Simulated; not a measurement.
## Structures of TiSi$_{3}$: which is lowest?

Plane-wave DFT with scalar-relativistic PAW potentials, cutoff 420 eV, Γ-centred meshes chosen by cell and gap, Gaussian smearing with energies taken to zero width. Every cell was relaxed (cell and atoms) in a run of its own, within the symmetry of its start. Functional: PBE.

Relaxed structures (starts from databases or built by putting these elements on another compound's sites):
A. R-3m, 4 atoms in the computed cell, a = 4.994 Å, c = 12.726 Å; sites (symmetry × multiplicity) Ti -3m × 3, Si .2/m × 9; start: built
B. Fm-3m, 4 atoms in the computed cell, a = 6.235 Å; sites (symmetry × multiplicity) Ti m-3m × 4, Si -43m × 8 + m-3m × 4; start: built

Problem. Rank them by energy. Could pressure change the order?

Solution.
```tsv
structure	group	E − E(lowest) (meV/atom)	V (Å³/atom)	gap on mesh (eV)
B	Fm-3m	0.0	15.15	0.00
A	R-3m	225	22.90	0.00
```

B is lowest, 225 meV/atom under A. The lowest is also the densest of these, so pressure wouldn't bring one of the others in at first order. Other structures may lie lower than all of these, and vibrations aren't counted.

Of two timed runs behind this (PBE cell relaxation; inputs of 4 atoms), the shorter needed 19 s of wall time and the longer 21 s, on one thread of AMD EPYC 9R45 (Zen 5) or Arm Neoverse V2. The hosts were shared with other jobs. The program was a development build.
